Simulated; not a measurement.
# LaBi: the cell at several levels of theory

One table from this session's results is given with a row withheld; the runs are named, their logs left out.

Code: an electronic-structure code. PAW datasets, plane waves, zero pressure. Simulation only: spin-unpolarised, and no claim that this is the phase found in nature.

## The cell

It is hexagonal, P6_3mc (No. 186); conventional cell a = 5.662 Å, c = 9.246 Å, 64.17 Å³ an atom. La has 4 Bi at 3.47 Å; Bi has 4 La at 3.47 Å.

As a file:

```
CELL_PARAMETERS angstrom
5.66191 0.00000 0.00000
-2.83096 4.90336 0.00000
0.00000 0.00000 9.24591
ATOMIC_POSITIONS crystal
La 0.33333 0.66667 0.00000
La 0.66667 0.33333 0.50000
Bi 0.33333 0.66667 0.37500
Bi 0.66667 0.33333 0.87500
```

The first run:

input.yaml

```yaml
crystal:
  lattice:
    - [5.6619138908, 0.0, 0.0]
    - [-2.8309569454, 4.9033612635, 0.0]
    - [0.0, 0.0, 9.2459053837]
  atoms:
    - { symbol: La, position: [0.3333333333, 0.6666666667, 0.0] }
    - { symbol: La, position: [0.6666666667, 0.3333333333, 0.5] }
    - { symbol: Bi, position: [0.3333333333, 0.6666666667, 0.375] }
    - { symbol: Bi, position: [0.6666666667, 0.3333333333, 0.875] }
kpoints:
  mp_grid: { grid: [6, 6, 4] }
hamiltonian:
  xc: pbe
scf:
  occupations: { method: fermi_dirac, width: 0.02 }
relax:
  f_tol: 0.005
  cell: {}
```

On the command line:

```sh
$ dft run input.yaml --threads 2 --pin off --max-ram 2211MiB --backend cpu --events-out ev --progress --plain --runs-dir out
```

Steps of the session up to this table: Relaxation with PBE; Relaxing with r2SCAN; PBEsol: cell and atoms; Relaxing with LDA; Relaxation with HSE06.

One table of the session follows, with a row left open; its other results are not shown here.

It belongs to the step «The cells side by side». 

```
 level  a (Å)  c (Å)  volume (Å³/atom)
   PBE      ?      ?                 ?
r2SCAN  5.640  6.594            45.407
PBEsol  5.571  6.495            43.649
   LDA  5.520  6.444            42.512
 HSE06  5.615  6.611            45.130
```

Q: Estimate the row for PBE from the others.

The run gave: a (Å): 5.657; c (Å): 6.590; volume (Å³/atom): 45.651. In the column «a (Å)» it is the highest.

The volume runs from LDA (least) to PBE (most), a spread of 7.4 %, or 2.4 % in length if all axes shared it alike. The meshes differ: PBE 6×6×4, r2SCAN 6×6×4, PBEsol 6×6×4, LDA 6×6×4, HSE06 6×6×2. The cell started from the wurtzite prototype, but the relaxation took it to the higher symmetry P6_3/mmc (No. 194), so the name no longer describes it.

Limits of these values: Warnings in the runs' records: structure snapped to symmetry, filled band counts differ across k points.

Wall-clock times with 4 atoms in the input: LDA relaxation, 21 s; PBEsol relaxation, 26 s; r2SCAN relaxation, 42 s; PBE relaxation, 97 s; HSE06 relaxation, 7.1 min. They ran on 2 threads of Arm Neoverse V1. This isn't a like-for-like benchmark. The hosts were shared, so the times are rough. The program was a development build.
